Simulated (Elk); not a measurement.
Cu (fcc type) with the speed of light scaled

```
Cu
1.0
     0.00000    1.75873    1.75873
     1.75873    0.00000    1.75873
     1.75873    1.75873    0.00000
Cu
1
Cartesian
  0.0000 0.0000 0.0000
```

The cell is held at a set volume and isn't relaxed, so it needn't be at zero pressure.

Level of theory: DFT with LDA, scalar-relativistic, in Elk 11.2.3 (with local patches); a Γ-centred 21×21×21 k mesh, Fermi–Dirac smearing of 0.082 eV, R·Kmax = 7.5, lmax = 8, sphere radii Cu 2.17 bohr, no spin polarisation. all-electron APW+lo with Dirac cores.

Elk's basis wasn't converged run by run.

The speed of light is multiplied by the factor in the first column at a fixed cell: 100 is the non-relativistic limit, and factors under 1 make relativity stronger than in nature. Core levels are depths below the Fermi level (valence top where gapped). The bcc partner has the same volume and radius and a 19×19×19 mesh; energies are extrapolated to zero smearing.

```json
{"c/c0": "0.85", "Cu 3s (eV)": "113.5", "Cu 2p splitting (eV)": "28.58", "E(fcc) − E(bcc) (meV/atom)": "-38.2", "sphere electrons − Z, Cu": "-1.153"}
{"c/c0": "1", "Cu 3s (eV)": "112.0", "Cu 2p splitting (eV)": "20.45", "E(fcc) − E(bcc) (meV/atom)": "-37.4", "sphere electrons − Z, Cu": "-1.149"}
{"c/c0": "1.5", "Cu 3s (eV)": "109.9", "Cu 2p splitting (eV)": "8.96", "E(fcc) − E(bcc) (meV/atom)": "?", "sphere electrons − Z, Cu": "-1.143"}
{"c/c0": "3", "Cu 3s (eV)": "108.6", "Cu 2p splitting (eV)": "2.22", "E(fcc) − E(bcc) (meV/atom)": "-35.6", "sphere electrons − Z, Cu": "?"}
{"c/c0": "100", "Cu 3s (eV)": "108.2", "Cu 2p splitting (eV)": "0.00", "E(fcc) − E(bcc) (meV/atom)": "-35.4", "sphere electrons − Z, Cu": "-1.138"}
```

**Question.** Give the missing entry: row "3", column "sphere electrons − Z, Cu".

**Answer.** -1.139.

**Question.** Give the missing entry: row "1.5", column "E(fcc) − E(bcc) (meV/atom)".

**Answer.** -36.3.

**Question.** How does the Cu 2p splitting scale with c?

**Answer.** From c/c0 = 0.85 to 3 it falls from 28.58 to 2.22 eV, a power of c^-2.03. First-order theory gives c^−2, which holds well here.

Timing: 10 timed runs behind this took 19 to 32 s of wall time each (median 24 s), on one thread of Intel Xeon Platinum 8488C (Sapphire Rapids). Launch command: `OMP_NUM_THREADS=1 elk`. The hosts were shared with other jobs, which can slow a run.
